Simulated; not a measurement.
## In4Pt: reading a single point

```xyz
10
Lattice="6.3961 -0.0058 0.0369 -0.0058 6.4303 0.0639 0.0331 0.0574 5.5895" Properties=species:S:1:pos:R:3 pbc="T T T"
In    1.0421    4.0117    1.6731
In    2.0960    0.7996    1.2307
In    5.2440    1.8053    1.2607
In    4.5955    5.2297    1.4081
In    1.0852    2.2660    4.1151
In    2.1515    5.3751    4.3893
In    5.3431    4.5161    4.4659
In    4.2365    1.2196    4.3864
Pt    0.0849    0.1410    5.5671
Pt    2.8724    3.1165    5.5347
```

Method: r2SCAN, no spin polarisation; PAW, plane waves to 500 eV, 3×3×3 (shifted by 0.5, 0, 0.5 steps) mesh, fermi-dirac occupations (width 0.0315 eV), atoms fixed.

(1) What does the stress say?

(2) Which atom feels the largest force, and which way?

(3) Metal or insulator?

(4) Is it stable against the elements?

(5) Describe some of the short contacts.

Origin: a known structure type with other elements, at an estimated volume, so it need not be a known compound. Caveats: the k mesh is coarse if the cell is a metal; atoms or cell far from equilibrium.

## Answers

(1) The pressure is 9.9 GPa (compression positive), so with the atoms held at these fractions the cell would first expand; the forces are large, so a full relaxation may end otherwise. The principal stresses 5.1, 8.0, 16.6 GPa differ, so its shape would change too.

(2) The largest is on In3: 3.98 eV/Å, components (-1.18, 2.61, 2.77). It makes 164° with the line to a nearest neighbour, Pt9 at 2.45 Å, pointing away from it.

(3) It is a metal, with about 4.4 states/eV a cell as the mean within 0.25 eV of the Fermi level, mostly In p (64 %) and In s (22 %).

(4) -0.06 eV an atom against the elements' usual phases (free molecules for gases, crystals otherwise, with no correction for O₂ or N₂), so it is bound against them; other compounds may still compete. Relaxing would lower it.

(5) In–Pt at 2.44 Å: least valence density 0.59 e/Å³ and ELF 0.29 there. In–In at 2.74 Å: least valence density 0.29 e/Å³ and ELF 0.28 there. These are pseudo-fields; inside the PAW spheres they differ from the all-electron ones.

Timing: the run behind this (10 atoms in its input) took 95 s on one thread (processor not recorded). The program was a development build.
